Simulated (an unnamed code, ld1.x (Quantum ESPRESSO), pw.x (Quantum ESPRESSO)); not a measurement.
# Equation-of-state test of one TM potential (strontium)

| Quantity | Value |
| --- | --- |
| Element | Sr |
| Generator | ld1.x (Quantum ESPRESSO) 7.5 |
| Type | norm-conserving Troullier–Martins (Kleinman–Bylander form) |
| Functional | PBE |
| Relativity | scalar-relativistic |
| Frozen core | [Kr] |
| Valence charge | 2 |
| Reference configuration | 4d0 5s2 5p0 |
| Partial waves | 5p (bound, empty): rc 4.20 bohr; 4d (bound, empty): rc 3.20 bohr; 5s (bound): rc 2.65 bohr |
| Local potential | the s channel |
| Core correction | none |

Atomic tests: cutoffs needed: 10 Ry and 18 Ry (the cutoffs (Ry, on a coarse ladder) from which the occupation-weighted sum of valence levels, in a spherical-Bessel basis at the reference potential, stays within 10 and 1 mRy of its value at 400 Ry); ghost test: no extra level below or beside the all-electron valence levels (p, d, s, f tested) (spherical-Bessel basis up to 400 Ry, 20 bohr box); largest excitation error: +787 meV (all-electron minus pseudo) for 4d1 5s0 5p0, out of 7 test configurations.

Crystal test: fcc Sr in pw.x 7.5, no spin, 10³ k-points, Fermi–Dirac smearing 0.01 Ry, cutoffs 35/140 Ry. The reference is all-electron LAPW (unnamed code) with the same functional, mesh and smearing; V0 and B0 come from Birch–Murnaghan fits to the pressures at five volumes. Errors are pseudo minus all-electron; Δ is the rms difference of the E(V) curves that follow from these fits, minima aligned, over ±6 % about the mean V0. Mesh and smearing are coarse, so the numbers serve the comparison and aren't converged zero-temperature values; the lattice is a test structure that the element need not adopt.

| V (Å³/atom) | P all-electron (GPa) | P pseudo (GPa) |
| --- | --- | --- |
| 52.388 | 0.67 | -0.27 |
| 53.766 | 0.32 | -0.52 |
| 55.145 | 0.01 | -0.74 |
| 56.524 | -0.28 | -0.94 |
| 57.902 | -0.53 | -1.12 |

All-electron: a0 = 6.043 Å (V0 = 55.17 Å³/atom), B0 = 11.8 GPa.

Pseudopotential: mean pressure error (GPa): -0.75. The pressure does not cross zero within the volumes sampled, so no fit is given. The largest radius (4.20 bohr) exceeds half the bond length (4.04 bohr), so the spheres overlap, which is one possible source of error among others. This is a poor potential for the solid. The logarithmic derivative shows an extra or strongly shifted pseudo pole above the reference energy (s near 0.98 Ry).

Question: At the middle volume, how do free energy and pressure move when the wave cutoff is lowered (ecutrho kept at four times it)?

Answer:

| cutoff (Ry) | shift of F (meV/atom) | shift of P (GPa) |
| --- | --- | --- |
| 16 | +14.5 | -0.10 |
| 21 | +3.6 | -0.00 |
| 28 | +2.1 | -0.01 |

Input at the middle volume:

```
&control
  calculation='scf', prefix='x', pseudo_dir='./', outdir='./tmp', tstress=.true., disk_io='low'
/
&system
  ibrav=0, nat=1, ntyp=1, ecutwfc=35, ecutrho=140, nbnd=8,
  occupations='smearing', smearing='fd', degauss=0.01
/
&electrons
  conv_thr=1e-09, mixing_beta=0.4, electron_maxstep=70
/
ATOMIC_SPECIES
Sr 1.0 Sr.UPF
CELL_PARAMETERS angstrom
  0.00000000 3.02105558 3.02105558
  3.02105558 0.00000000 3.02105558
  3.02105558 3.02105558 0.00000000
ATOMIC_POSITIONS crystal
Sr 0.0000 0.0000 0.0000
K_POINTS automatic
10 10 10 0 0 0
```

```bash
pw.x < Sr.scf.in > Sr.scf.out
```

Lines of the output:

```
Message from routine setup:
     using ibrav=0 with symmetry is DISCOURAGED, use correct ibrav instead
     lattice parameter (alat)  =       8.0737  a.u.
     unit-cell volume          =     372.1369 (a.u.)^3
     number of electrons       =         2.00
     number of Kohn-Sham states=            8
     kinetic-energy cutoff     =      35.0000  Ry
     charge density cutoff     =     140.0000  Ry
     scf convergence threshold =      1.0E-09
     Exchange-correlation= PBE
     number of k points=    47  Fermi-Dirac smearing, width (Ry)=  0.0100
     iteration #  1     ecut=    35.00 Ry     beta= 0.40
     c_bands:  1 eigenvalues not converged
     total energy              =      -1.33400279 Ry
     estimated scf accuracy    <       0.00081780 Ry
     iteration #  2     ecut=    35.00 Ry     beta= 0.40
     total energy              =      -1.33599852 Ry
     estimated scf accuracy    <       0.00039116 Ry
     iteration #  3     ecut=    35.00 Ry     beta= 0.40
     total energy              =      -1.33640646 Ry
     estimated scf accuracy    <       0.00007047 Ry
     iteration #  4     ecut=    35.00 Ry     beta= 0.40
     total energy              =      -1.33646251 Ry
     estimated scf accuracy    <       0.00000413 Ry
     iteration #  5     ecut=    35.00 Ry     beta= 0.40
     total energy              =      -1.33646821 Ry
     estimated scf accuracy    <       0.00000199 Ry
     iteration #  6     ecut=    35.00 Ry     beta= 0.40
     total energy              =      -1.33647222 Ry
     estimated scf accuracy    <       0.00000015 Ry
     iteration #  7     ecut=    35.00 Ry     beta= 0.40
     total energy              =      -1.33647107 Ry
     estimated scf accuracy    <       0.00000005 Ry
     iteration #  8     ecut=    35.00 Ry     beta= 0.40
     total energy              =      -1.33647218 Ry
     estimated scf accuracy    <       0.00000007 Ry
     iteration #  9     ecut=    35.00 Ry     beta= 0.40
     total energy              =      -1.33647244 Ry
     estimated scf accuracy    <          3.1E-09 Ry
     iteration # 10     ecut=    35.00 Ry     beta= 0.40
     total energy              =      -1.33647244 Ry
     estimated scf accuracy    <          1.1E-09 Ry
     iteration # 11     ecut=    35.00 Ry     beta= 0.40
     the Fermi energy is     1.6169 ev
!    total energy              =      -1.33647244 Ry
     estimated scf accuracy    <          3.9E-10 Ry
     smearing contrib. (-TS)   =      -0.00639811 Ry
     The total energy is F=E-TS. E is the sum of the following terms:
     one-electron contribution =       0.92987720 Ry
     hartree contribution      =       0.00090660 Ry
     xc contribution           =      -0.65466154 Ry
     ewald contribution        =      -1.60619660 Ry
     convergence has been achieved in  11 iterations
          total   stress  (Ry/bohr**3)                   (kbar)     P=       -7.38
```

The run at the middle volume (47 k-points, 11 iterations) took about 6.4 s on one core of a shared host (Neoverse-V1, 32 threads, 247 GiB, load 15).
